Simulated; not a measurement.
**Run, LaS**

Input file of the program:

```yaml
crystal:
  lattice:
    - [3.831283, 0.0, 0.0]
    - [-1.915641, 3.317994, 0.0]
    - [0.0, 0.0, 3.659733]
  atoms:
    - { symbol: S, position: [0.3333, 0.6667, 0.5] }
    - { symbol: La, position: [0.0, 0.0, 0.0] }
  symmetry: { tolerance: 0.0003 }
kpoints:
  mp_grid: { grid: [10, 10, 9], shift: [0, 0, 0] }
magnetization:
  noncollinear: true
  spin_orbit: true
scf:
  occupations: { method: gaussian, width: 0.037 }
  lower_state_search: "off"
  max_iter: 200
hamiltonian:
  pseudopotentials: { kind: paw_fr }
  xc: pbe
basis:
  ecutwfc: 420
  fft_grid_basis: typed
output:
  forces: true
  stress: true
  eigenvalues: true
  bader: true
  populations: true
  elf: true
  write_potential: true
  volumetric_format: npy
  dos:
    e_range: [-12, 8]
    de: 0.05
    projected: { site_lists: { La: [La], S: [S] } }
    method: { smearing: { sigma: 0.1, scheme: gaussian } }
checkpoint:
  read: saved_state
```

The run starts from an earlier solution of this cell. The state carries no moments; the state need not be the lowest.

Output (shortened):

```
Warning: the atoms were moved onto the symmetric positions of the space group found under crystal.symmetry.tolerance 3.0e-4 (fractional; no operation is sought that the atoms, as they stand in a round, miss by more than twice it, and no atom is moved by as much as it), and the run uses the moved positions.
La: projections on atomic orbitals take those of the free atom [Kr 4d10] 4f0 5s2 5p6 5d1 6s2, of charge +0.00 (hamiltonian.pseudopotentials.projection_atoms); the dataset's partial waves leave at most 8.5e-6 of an orbital's norm unspanned inside its sphere
Pseudopotentials: kind: paw_fr
Pseudopotential: S, paw_fr, valence charge 6, recommended cutoff 420 eV (normal), S.paw#standard-fr
Pseudopotential: La, paw_fr, valence charge 11, recommended cutoff 420 eV (normal), La.paw#standard-fr
Functional definition: PBE
  exchange = pbe_x(kappa = kappa, mu = beta*pi^2/3)
  correlation = pbe_c(beta = beta)
Crystal: 2 atoms, lattice volume = 46.523 Å³
Basis set: ecut = 420 eV, 901 PW (Γ), exchange–correlation on 54×54×50 points (8 copies of the dense FFT grid, shifted against one another)
Bands: 26, of which v1, the nominal top of the filled ones, is band 17 counted from 1 (16 counted from 0)
Symmetry: 12 space group operations + 12 with time reversal
Magnetic group: BNS 187.210 (UNI 1440), of the structure as read, at distance tolerance 1.1e-3 Å
k-points: 70 of 900 (time reversal used)
Initial density: read from a saved state, or passed on in memory by an earlier SCF of this step, an earlier step, the calling program or the single point that the run made first
Functional: x = pbe(κ = 0.804, μ = 0.2195), c = pbe(β = 0.0667)
SCF iter   1: F=—  Δρ=8.30e-4  dr2=5.76e-4  dr2_m=0.00e0 (ungated)  |M|=0.00e0 ∫|m|=0.00e0 μB
SCF iter   2: F=—  Δρ=4.65e-4  dr2=1.50e-4  dr2_m=0.00e0 (ungated)  |M|=0.00e0 ∫|m|=0.00e0 μB
SCF iter   3: F=—  Δρ=1.13e-4  dr2=3.02e-6  dr2_m=0.00e0 (ungated)  |M|=0.00e0 ∫|m|=0.00e0 μB
SCF iter   4: F=—  Δρ=2.27e-5  dr2=4.30e-7  dr2_m=0.00e0 (ungated)  |M|=0.00e0 ∫|m|=0.00e0 μB
SCF iter   5: F=-7161.2069 eV  Δρ=7.28e-6  dr2=3.48e-8  dr2_m=0.00e0 (ungated)  |M|=0.00e0 ∫|m|=0.00e0 μB
Magnetization: |M| = 0.0000 μB,  M = (+0.0000, +0.0000, +0.0000) μB
Absolute magnetization: 0.0000 μB (∫|m|)
  site 0: m = (+0.0000, +0.0000, +0.0000) μB, |m| = 0.0000 μB  (R = 1.18 Å)
  site 1: m = (+0.0000, +0.0000, +0.0000) μB, |m| = 0.0000 μB  (R = 1.18 Å)
Free energy (F): -7161.2069 eV
Harris-Foulkes:  -7161.2069 eV  (|F-HF|=1.29e-8)
Internal energy: -7161.2049 eV  (E = F + TS)
E sigma→0 (E₀):  -7161.2059 eV
Entropy (-TS):   -0.0020 eV (-0.992 meV/atom)
Fermi energy:    12.6397 eV
--- Per-component energies (eV) ---
  E_band       = -2.9773
  E_kinetic    = 306.0202
  E_local      = -363.4892  (includes V_loc(G=0)·N_el)
  E_nonlocal   = 123.7055
  E_hartree    = 119.5241
  E_xc         = -239.6940
  E_vxc        = -239.3882  (∫ρ·V_xc dr)
  E_paw        = -6022.0151  (= ΣΔE_a)
  E_vpaw       = -68.8742  (= ΣTr[D̂ρ^β])
  E_aug_tail   = 0.0000  (compensation charges beyond the density's cutoff)
  E_ewald      = -1085.2563
  E_smearing   = -0.0020  (= −TS)
--- Stress (GPa, compression-positive) ---
        8.8743       0.0000       0.0000
        0.0000       8.8743       0.0000
        0.0000       0.0000      11.3758
  P = ⅓ Tr σ = 9.7082 GPa (97.082 kbar)
--- Löwdin populations: 2 sites ---
  site symbol       q [e]
     0      S      6.0801
     1     La     10.8656
  spilling = 0.0032 (of n_electrons = 17.0000)
--- Bader charges: 2 sites ---
  site symbol  charge [e]  shift [e]  m_x [muB]  m_y [muB]  m_z [muB]
     0      S     -1.3267     0.0000     0.0000     0.0000     0.0000
     1     La      1.3267     0.0000     0.0000     0.0000     0.0000
```

Origin: a known structure type with other elements, at an estimated volume, so it need not be a known compound. Caveats: started without moments under time reversal, so no moment could form; f levels without a U or exact exchange are poorly placed.

The run behind this (2 atoms in its input) needed 25 s on 2 threads (processor not recorded). The program was a development build.
